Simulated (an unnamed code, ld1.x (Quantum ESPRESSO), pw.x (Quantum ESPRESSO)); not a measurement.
**From atom to crystal: ultrasoft potential for lead**

```json
{"Element": "Pb", "Generator": "ld1.x (Quantum ESPRESSO) 7.5", "Type": "ultrasoft", "Functional": "PBE", "Relativity": "scalar-relativistic", "Frozen core": "[Xe] 4f14 5d10", "Valence charge": "4", "Reference configuration": "6s1 6p3", "Partial waves": "6s (bound): rcut 1.80, rcutus 2.20 bohr; 6s channel at 1.55 Ry: rcut 1.80, rcutus 2.20 bohr; 6p (bound): rcut 2.30, rcutus 3.00 bohr; 6p channel at 1 Ry: rcut 2.30, rcutus 3.00 bohr; 6d channel at -0.15 Ry: rcut 2.35, rcutus 3.10 bohr", "Local potential": "all-electron potential smoothed inside 2.35 bohr (lloc = -2)", "Core correction": "none", "Augmentation charge": "PSQ, inside the norm-conserving radii"}
```

Atomic tests: cutoffs needed: 6 Ry and 8 Ry (the cutoffs (Ry, on a coarse ladder) from which the occupation-weighted sum of valence levels, in a spherical-Bessel basis at the reference potential, stays within 10 and 1 mRy of its value at 400 Ry); ghost test: no extra level below or beside the all-electron valence levels (s, p, d, f tested) (spherical-Bessel basis up to 400 Ry, 20 bohr box); largest excitation error: +181 meV (all-electron minus pseudo) for 6s1 6p0, out of 7 test configurations.

Crystal test: bcc Pb in pw.x 7.5, no spin, 12³ k-points, Fermi–Dirac smearing 0.01 Ry, cutoffs 40/320 Ry. The reference is all-electron LAPW (unnamed code) with the same functional, mesh and smearing; V0 and B0 come from Birch–Murnaghan fits to the pressures at five volumes. Errors are pseudo minus all-electron; Δ is the rms difference of the E(V) curves that follow from these fits, minima aligned, over ±6 % about the mean V0. Mesh and smearing are coarse, so the numbers serve the comparison and aren't converged zero-temperature values; the lattice is a test structure that the element need not adopt.

```
V (Å³/atom)  P all-electron (GPa)  P pseudo (GPa)
     30.435                  2.24            2.67
     31.236                  1.06            1.40
     32.037                  0.03            0.34
     32.838                 -0.86           -0.58
     33.639                 -1.64           -1.41
```

All-electron: a0 = 4.003 Å (V0 = 32.06 Å³/atom), B0 = 38.1 GPa.

Pseudopotential: mean pressure error (GPa): +0.32; a0 (Å): 4.013; a0 error (%): +0.26; B0 error (%): +1.2; Δ (meV/atom): 2.2.

Question: At the middle volume, how do free energy and pressure move when the wave cutoff is lowered (ecutrho held at 320 Ry)?

Answer:

```tsv
cutoff (Ry)	shift of F (meV/atom)	shift of P (GPa)
18	+1.7	-0.01
24	+1.1	-0.01
32	+0.1	+0.00
```

The run at the middle volume (72 k-points, 7 iterations) took about 7.5 s on one core of a shared host (Neoverse-V2, 96 threads, 742 GiB, load 18).
